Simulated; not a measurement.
Theory: DFT PBE, scalar-relativistic, plane waves, PAW. All cells share a 420 eV cutoff and Γ-centred k meshes spaced at most about 0.3 Å⁻¹ (about 0.25 or finer for metals, 2π included). Collinear spin in cells that started with moments and kept them past the coarse steps, no spin elsewhere.

All energies are static (0 K, no zero-point motion).

Two relaxed structures of MnPd₃:

A. (site moments Mn 4.0; Pd 0.1 (×3) μB)

```xyz
4
Lattice="-2.6012 2.6012 2.6012 2.6012 -2.6012 2.6012 2.6012 2.6012 -2.6012" Properties=species:S:1:pos:R:3 pbc="T T T"
Mn    0.0000    0.0000    0.0000
Pd    2.6012    0.0000    0.0000
Pd    0.0000    2.6012    0.0000
Pd    0.0000    0.0000    2.6012
```

B. (site moments Mn 4.0; Pd 0.1 (×3) μB)

```xyz
4
Lattice="5.2364 0.0000 0.0000 -2.6182 4.5349 0.0000 0.0000 0.0000 2.6963" Properties=species:S:1:pos:R:3 pbc="T T T"
Mn    0.0000    0.0000    0.0000
Pd    2.6182    0.0000    1.3482
Pd   -1.3091    2.2674    1.3482
Pd    1.3091    2.2674    1.3482
```

**Question.** Which is lower in energy, and by how much?

**Answer.** B is lower, by 262 meV/atom. A has space group Im-3m (No. 229), 17.6 Å³/atom and no gap on its mesh; B has space group P6/mmm (No. 191), 16.0 Å³/atom and no gap. Counting all near atoms (those within 1.25 times the shortest distance at each site), A has Mn 6, Pd 6 and B has Mn 14, Pd 10. The denser one is the lower, and pressure would at first widen the difference. Even the lower one lies +0.09 eV/atom against the reference forms of the elements (uncorrected), so neither is stable at this level. Both come from invented guesses. The part of the Crystallography Open Database at hand lists MnPd3 in space group No. 139, which no cell shown has.

Another magnetic order may lie lower. Cells relaxed within their symmetry can be saddle points.

Run times: of two of the runs behind this (PBE cell relaxation; inputs of 4 atoms), the shorter took 1.7 min of wall time and the longer 4.1 min, on one thread of Intel Xeon Platinum 8259CL (Skylake/Cascade Lake). Launch command: `dft run input.yaml --threads 1 --pin off --max-ram 2560MiB --backend cpu --events-out ev --progress --plain --runs-dir out`. The hosts were shared with other jobs. The program was a development build.
